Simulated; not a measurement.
# Single run: FeSb$_{2}$Se$_{4}$

Launch command:

```bash
dft run input.yaml --threads 1 --pin off --max-ram 2560MiB --backend cpu --events-out ev --progress --plain --runs-dir out
```

Input:

```yaml
crystal:
  lattice:
    - [0.0, 5.83493271, 0.0]
    - [5.83493271, 0.0, 0.0]
    - [2.91746636, 2.91746636, -5.53064426]
  atoms:
    - { symbol: Se, position: [0.382, 0.361, 0.766] }
    - { symbol: Se, position: [0.639, 0.148, 0.234] }
    - { symbol: Se, position: [0.852, 0.873, 0.766] }
    - { symbol: Se, position: [0.127, 0.618, 0.234] }
    - { symbol: Fe, position: [0.25, 0.75, 0.5] }
    - { symbol: Sb, position: [0.75, 0.25, 0.5] }
    - { symbol: Sb, position: [0.0, 0.0, 0.0] }
  symmetry: { tolerance: 0.0003 }
kpoints:
  mp_grid: { grid: [4, 4, 4], shift: [0, 0, 0] }
magnetization:
  spin_polarized: false
scf:
  occupations: { method: gaussian, width: 1.0 }
  max_iter: 100
hamiltonian:
  pseudopotentials: { kind: paw }
  xc: r2scan
basis:
  ecutwfc: 500
output:
  forces: true
  stress: true
  eigenvalues: true
```

Origin of the cell: a known structure type with other elements, at an estimated volume, so it need not be a known compound.

Output (shortened):

```
SCF iter   1: F=—  HF=-39393.209996 eV  Δρ=6.83e-3  dr2=1.24e-1  dr2_τ=4.10e-2
SCF iter   2: F=—  HF=-39393.333432 eV  Δρ=1.10e-2  dr2=2.85e-1  dr2_τ=4.19e-3
SCF iter   3: F=—  HF=-39393.317963 eV  Δρ=3.75e-3  dr2=3.38e-2  dr2_τ=3.54e-4
SCF iter   4: F=—  HF=-39393.319235 eV  Δρ=3.20e-3  dr2=7.72e-3  dr2_τ=2.41e-4
SCF iter   5: F=—  HF=-39393.317353 eV  Δρ=4.74e-4  dr2=5.13e-4  dr2_τ=8.94e-6
SCF iter   6: F=—  HF=-39393.317325 eV  Δρ=7.14e-5  dr2=2.48e-6  dr2_τ=5.61e-7
SCF iter   7: F=—  HF=-39393.317284 eV  Δρ=8.78e-5  dr2=1.73e-5  dr2_τ=1.35e-7
SCF iter   8: F=—  HF=-39393.317284 eV  Δρ=1.34e-5  dr2=2.64e-7  dr2_τ=5.55e-9
SCF iter   9: F=-39393.317284 eV  HF=-39393.317284 eV  Δρ=3.83e-6  dr2=2.27e-8  dr2_τ=8.51e-10
SCF 1 converged in 9 iterations: F = -39393.317284 eV  dr2 = 2.27e-8
SCF converged after 9 iterations
Free energy (F): -39393.317284 eV
Harris-Foulkes:  -39393.317284 eV  (|F-HF|=1.63e-8)
Internal energy: -39390.215481 eV  (E = F + TS)
E sigma→0 (E₀):  -39391.766382 eV
Entropy (-TS):   -3.101803 eV (-443.115 meV/atom)
[… 21 lines left out …]
  atom   3  Se    -3.406759     0.454320     0.408309
  atom   4  Se     0.454320     3.406759    -0.408309
  atom   5  Fe    -0.000000    -0.000000    -0.000000
  atom   6  Sb    -0.000000     0.000000    -0.000000
  atom   7  Sb    -0.000000     0.000000    -0.000000
  max |Σ_I F_I| component: 6.16e-16 eV/Å
--- Stress (GPa, compression-positive) ---
       10.923778      -0.000004      -0.000000
        0.000004      10.923778      -0.000000
       -0.000000      -0.000000      12.111826
  P = ⅓ Tr σ = 11.3198 GPa (113.198 kbar)
```

Q: What is wrong with this input?

A: It holds a smearing of electronvolts: `scf.occupations` typed as { method: gaussian, width: 1.0 }. The run converged. Its numbers aren't properties of the system.

It ran for 47 s on 1 thread of Arm Neoverse V2, on a shared host, peak memory 0.9 GiB, from the program's own first density.
